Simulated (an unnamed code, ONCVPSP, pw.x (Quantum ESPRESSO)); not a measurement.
## pw.x on fcc Zn: one setting changed

Potential: optimised norm-conserving Vanderbilt (ONCV), ONCVPSP 4.0.1.1 (patched build), PBE; core [Ar], reference 3d10 4s1.5 4p0.5; waves: 4s: rc 1.75 bohr, ncon 4, nbas 7, qcut 3.7 1/bohr, 2 projectors, debl 2.3 Ha; 4p: rc 2.30 bohr, ncon 4, nbas 9, qcut 3.7 1/bohr, 3 projectors, debl 3.3 Ha; 3d: rc 1.32 bohr, ncon 4, nbas 8, qcut 11.8 1/bohr, 1 projector; local part: polynomial inside 1.05 bohr (lpopt 4, dvloc0 4 Ha); core correction: Teter function, fcfact 1.75, rcfact 1.75.

The reference run (k-mesh 14³, cutoffs 150/600 Ry, Fermi–Dirac 0.01 Ry, mixing_beta 0.4, conv_thr 1e-9, no spin) gives 0.35 GPa at 15.241 Å³/atom, where all-electron LAPW gives -0.27 GPa. This run, with its own iteration cap, changes tot_charge to -2, a wrong or extreme entry chosen on purpose.

```
&control
  calculation='scf', prefix='x', pseudo_dir='./', outdir='./tmp', tstress=.true., disk_io='none'
/
&system
  ibrav=0, nat=1, ntyp=1, ecutwfc=150, ecutrho=600, nbnd=14,
  occupations='smearing', smearing='fd', degauss=0.01, tot_charge=-2
/
&electrons
  conv_thr=1e-09, mixing_beta=0.4, electron_maxstep=70
/
ATOMIC_SPECIES
Zn 1.0 Zn.UPF
CELL_PARAMETERS angstrom
  0.00000000 1.96786132 1.96786132
  1.96786132 0.00000000 1.96786132
  1.96786132 1.96786132 0.00000000
ATOMIC_POSITIONS crystal
Zn 0.0000 0.0000 0.0000
K_POINTS automatic
14 14 14 0 0 0
```

```bash
pw.x < Zn.scf.in > Zn.scf.out
```

How does the run end?

It converges in 12 iterations; the free energy moves by +27.27 eV/atom and the pressure by +375.39 GPa. The cell is charged against a uniform background, so energy and pressure depend on the zero of the potential and are not those of the crystal.

```
Message from routine setup:
     using ibrav=0 with symmetry is DISCOURAGED, use correct ibrav instead
     lattice parameter (alat)  =       5.2591  a.u.
     unit-cell volume          =     102.8514 (a.u.)^3
     number of electrons       =        14.00
     number of Kohn-Sham states=           14
     kinetic-energy cutoff     =     150.0000  Ry
     charge density cutoff     =     600.0000  Ry
     scf convergence threshold =      1.0E-09
     Exchange-correlation= PBE
     number of k points=   104  Fermi-Dirac smearing, width (Ry)=  0.0100
     iteration #  1     ecut=   150.00 Ry     beta= 0.40
     total energy              =    -121.43318984 Ry
     estimated scf accuracy    <      21.46335330 Ry
     iteration #  2     ecut=   150.00 Ry     beta= 0.40
     total energy              =    -129.70505393 Ry
     estimated scf accuracy    <       2.18123308 Ry
     iteration #  3     ecut=   150.00 Ry     beta= 0.40
     total energy              =    -129.62900188 Ry
     estimated scf accuracy    <       0.38695921 Ry
     iteration #  4     ecut=   150.00 Ry     beta= 0.40
     total energy              =    -129.70559119 Ry
     estimated scf accuracy    <       0.00298938 Ry
     iteration #  5     ecut=   150.00 Ry     beta= 0.40
     total energy              =    -129.69701931 Ry
     estimated scf accuracy    <       0.02037222 Ry
     iteration #  6     ecut=   150.00 Ry     beta= 0.40
     total energy              =    -129.70030393 Ry
     estimated scf accuracy    <       0.00038815 Ry
     iteration #  7     ecut=   150.00 Ry     beta= 0.40
     total energy              =    -129.70034515 Ry
     estimated scf accuracy    <       0.00001333 Ry
     iteration #  8     ecut=   150.00 Ry     beta= 0.40
     total energy              =    -129.70035069 Ry
     estimated scf accuracy    <       0.00001524 Ry
     iteration #  9     ecut=   150.00 Ry     beta= 0.40
     total energy              =    -129.70034870 Ry
     estimated scf accuracy    <       0.00000445 Ry
     iteration # 10     ecut=   150.00 Ry     beta= 0.40
     total energy              =    -129.70034987 Ry
     estimated scf accuracy    <       0.00000003 Ry
     iteration # 11     ecut=   150.00 Ry     beta= 0.40
     total energy              =    -129.70034985 Ry
     estimated scf accuracy    <       0.00000004 Ry
     iteration # 12     ecut=   150.00 Ry     beta= 0.40
     the Fermi energy is    15.6376 ev
!    total energy              =    -129.70034986 Ry
     estimated scf accuracy    <          4.8E-10 Ry
     smearing contrib. (-TS)   =      -0.00208221 Ry
     The total energy is F=E-TS. E is the sum of the following terms:
     one-electron contribution =     -45.56157063 Ry
     hartree contribution      =      39.92014893 Ry
     xc contribution           =     -35.28701040 Ry
     ewald contribution        =     -88.76983556 Ry
     convergence has been achieved in  12 iterations
          total   stress  (Ry/bohr**3)                   (kbar)     P=     3757.39
     Message from routine punch:
     Nothing written, as per user request (disk_io='none')
```

The run took about 3.6 min on one core of a shared host (Neoverse-N1, 64 threads, 124 GiB, load 55).

Quantum ESPRESSO was version 7.5.
